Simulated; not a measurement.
Sn, simple cubic: geometry optimisation

Theory: DFT, revPBE, plane waves (420 eV) with PAW, scalar-relativistic. The PAW files were generated under PBE, with cores re-solved for the functional.

k-point mesh 10×10×10, Fermi-Dirac smearing 0.1 eV, no spin polarisation. Cell and atoms relax.

Starting structure:

```yaml
crystal:
  lattice:
    - [3.11679, 0.00000, 0.00000]
    - [0.00000, 3.11679, 0.00000]
    - [0.00000, 0.00000, 3.11679]
  atoms:
    - { symbol: Sn, position: [0.00000, 0.00000, 0.00000] }
```

Task: The pressure at the start is -0.5 GPa. By how much does the volume change?

Result: From 30.28 to 29.96 Å³ per atom, -1.1 %. The final cell has a = 3.106 Å.

Task: How much energy does the relaxation gain?

Result: 0.5 meV per atom.

Path of the relaxation (the plane waves are chosen anew near the end, which can shift the energy a little):

```json
{"step": "0", "E − E(final) (meV/atom)": "0.46", "V (Å³/atom)": "30.278", "P (GPa)": "-0.46", "max force (eV/Å)": "0.000"}
{"step": "1", "E − E(final) (meV/atom)": "-0.06", "V (Å³/atom)": "29.918", "P (GPa)": "0.06", "max force (eV/Å)": "0.000"}
{"step": "2", "E − E(final) (meV/atom)": "-0.06", "V (Å³/atom)": "29.957", "P (GPa)": "0.00", "max force (eV/Å)": "0.000"}
{"step": "3", "E − E(final) (meV/atom)": "0.00", "V (Å³/atom)": "29.957", "P (GPa)": "0.00", "max force (eV/Å)": "0.000"}
```

Timing: the revPBE relaxation behind this took 2 s of wall time on 2 threads (processor not recorded). The program was a development build.
